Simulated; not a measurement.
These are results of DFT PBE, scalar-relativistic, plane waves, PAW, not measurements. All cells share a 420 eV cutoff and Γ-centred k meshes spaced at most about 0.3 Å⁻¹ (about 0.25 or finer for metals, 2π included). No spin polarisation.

These are static total energies at zero pressure.

Compare these two cells of Ta₂TiN₃, each relaxed at this level.

A.

Space group P-62m (No. 189). a = 5.179 Å, b = 5.179 Å, c = 2.914 Å, α = 90.00°, β = 90.00°, γ = 120.00°
```
atom  site  symmetry       x       y       z
  Ti    1a      -62m  0.0000  0.0000  0.0000
  Ta    2d      -6..  0.3333  0.6667  0.5000
   N    3f       m2m  0.3848  0.0000  0.0000
```

B.

Space group P-62m (No. 189). a = 5.081 Å, b = 5.081 Å, c = 2.839 Å, α = 90.00°, β = 90.00°, γ = 120.00°
```tsv
atom	site	symmetry	x	y	z
Ti	1b	-62m	0.0000	0.0000	0.5000
Ta	2d	-6..	0.3333	0.6667	0.5000
N	3f	m2m	0.3338	0.3338	0.0000
```

**Question.** Which form is favoured at zero pressure, and by what margin per atom?

**Answer.** A is lower, by 55 meV/atom. A has space group P-62m (No. 189), 11.3 Å³/atom and no gap on its mesh; B has Ti and Ta ordered on tungsten carbide sites, space group P-62m (No. 189), 10.6 Å³/atom and no gap. Counting N atoms around Ta and Ti (those within 1.25 times the shortest such distance or 1.15 times the sum of covalent radii), A has Ta 6, Ti 3 and B has Ta 6, Ti 6. The lower one is the more open, so pressure narrows the difference. Both come from invented guesses.

These runs have no spin–orbit coupling, which can matter for Ta. Cells relaxed within their symmetry can be saddle points.
